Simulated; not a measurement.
## CdAu from its elements: all-electron against pseudopotential results

```
CELL_PARAMETERS angstrom
3.38862 0.00000 0.00000
0.00000 3.38862 0.00000
0.00000 0.00000 3.38862
ATOMIC_POSITIONS crystal
Cd 0.50000 0.50000 0.50000
Au 0.00000 0.00000 0.00000
```

The cell comes from a relaxation on PAW files under the same functional, begun from a database entry that needn't be the ground state.

Computed with an electronic-structure code; functional PBE, scalar-relativistic. Settings: a Γ-centred 12×12×12 k mesh, Fermi–Dirac smearing of 0.05 eV, no spin polarisation. Methods: LAPW: all electrons, basis error target 0.5 meV/atom; PAW: frozen-core files, cutoff 420 eV.

The elements are taken as Au fcc, Cd hcp, each relaxed on PAW files under the same functional and computed by the same method as the compound; zero-point and thermal terms are left out.

Spin–orbit coupling is left out, which matters for the heavy atoms.

(1) Give the formation energy by each method, with the residual pressure at this cell and the LAPW gap.

(2) Give the LAPW value for one formula unit in kJ/mol.

(3) How does the cell move when LAPW relaxes it further?

Answers

(1) 

```json
{"method": "LAPW", "ΔE(formation) (eV/atom)": "-0.181", "P at this cell (GPa)": "-0.05", "gap (eV)": "0.00"}
{"method": "PAW", "ΔE(formation) (eV/atom)": "-0.181", "P at this cell (GPa)": "-0.05", "gap (eV)": "–"}
```

(2) -0.181 eV/atom × 2 atoms × 96.485 kJ/(mol·eV) = -34.9 kJ/mol, at zero temperature and without zero-point motion.

(3) The volume goes from 19.455 to 19.444 Å³/atom (-0.06 %).

Time and hardware: 3 timed runs behind this (inputs of 2 atoms) needed 6 to 79 s of wall time each, on one thread of Arm Neoverse V1. Launch command: `dft run input.yaml --threads 1 --pin off --max-ram 2048MiB --backend cpu --events-out ev --progress --plain --runs-dir out`. The hosts were shared, and the program was a development build.
